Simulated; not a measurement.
**Is this LaY3O6 structure stable?**

The structure comes from a generated guess, relaxed at this level; another structure or a mixture of phases may lie lower.

These are results of an electronic-structure code, DFT PBE, scalar-relativistic, plane waves, PAW, not measurements. Cutoff 420 eV, Γ-centred 6×6×6 mesh (10-atom cell), Gaussian smearing of 0.02 eV, no spin polarisation.

```
La Y O
1.0
     2.95569    1.70647    5.10046
    -2.95569    1.70647    5.10046
     0.00000   -3.41294    5.10046
La Y O
1 3 6
Direct
  0.36819 0.36819 0.36819
  0.64132 0.64132 0.64132
  0.85746 0.85746 0.85746
  0.14587 0.14587 0.14587
  0.77732 0.45189 0.01844
  0.54271 0.94278 0.25400
  0.94278 0.25400 0.54271
  0.01844 0.77732 0.45189
  0.45189 0.01844 0.77732
  0.25400 0.54271 0.94278
```

Formation energies are uncorrected and refer to the elements' standard structures at the same level (O₂ as a molecule).

Question: These tests were run: energy against the elements; phonons at Γ. What do they show?

Answer:

| test | result |
| --- | --- |
| energy against the elements | −3.483 eV/atom |
| phonons at Γ | lowest optical mode 121 cm⁻¹ |

It fails none of these tests. Other phases of the system weren't compared here, so this isn't yet thermodynamic stability. Phonons away from Γ weren't computed.

The run for the phonons used a 6×6×6 k mesh.

Wall time of the runs, where recorded: PBE single point (10 atoms), 17 s; PBE cell relaxation (2 runs, 10 atoms), 1.7 to 2 min each; PBE phonon run, 19 min. They ran on 4 threads of Intel Xeon at 2.5 GHz (Skylake/Cascade Lake). The times give a sense of scale, and aren't a controlled comparison. The hosts were shared with other jobs. The program was a development build.
